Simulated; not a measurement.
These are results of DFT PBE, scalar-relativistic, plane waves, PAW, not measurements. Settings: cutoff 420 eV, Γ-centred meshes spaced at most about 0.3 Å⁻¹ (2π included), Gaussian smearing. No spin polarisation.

These are static total energies at zero pressure.

Compare these two cells of TePb₃Se₂, each relaxed at this level.

A. Space group P-3m1 (No. 164), trigonal, a = 4.478 Å, c = 10.971 Å. Te is surrounded by 6 Pb at 3.26 Å; Pb on a site of symmetry 3m has 3 Se at 3.12 Å and 3 Te at 3.26 Å; around Pb on a site of symmetry -3m lie 6 Se at 3.13 Å; around Se lie 6 Pb at 3.12–3.13 Å.

B. Space group I4/mmm (No. 139), tetragonal, a = 4.492 Å, c = 18.992 Å. Te is surrounded by 6 Pb at 3.18–3.27 Å; around Pb on a site of symmetry 4mm lie 5 Se at 3.07–3.18 Å and 1 Te at 3.27 Å; around Pb on a site of symmetry 4/mmm lie 2 Se at 3.16 Å and 4 Te at 3.18 Å; Se has 6 Pb at 3.07–3.18 Å.

**Question.** Which arrangement of the elements on these sites is preferred, and by what margin?

**Answer.** A is lower, by 16 meV/atom. The two share one framework of sites and differ in which element sits where. A has Te and Se ordered on rock salt sites, space group P-3m1 (No. 164), 31.8 Å³/atom and a gap of 0.57 eV on its mesh; B has Te and Se ordered on rock salt sites, space group I4/mmm (No. 139), 31.9 Å³/atom and a gap of 0.42 eV. Counting Se or Te atoms around Pb (for each partner element, those within 1.25 times its shortest distance or 1.15 times the sum of covalent radii, where it is the nearest in units of that sum or under 1.3), A and B both have Pb 6. Both come from invented guesses. Shaken at random and relaxed again, A came back.

These runs have no spin–orbit coupling, which can matter for Pb and Te. Kohn–Sham gaps at this level usually fall short of measured ones. The missing spin–orbit coupling can work the other way here. Cells without such a test can be saddle points.
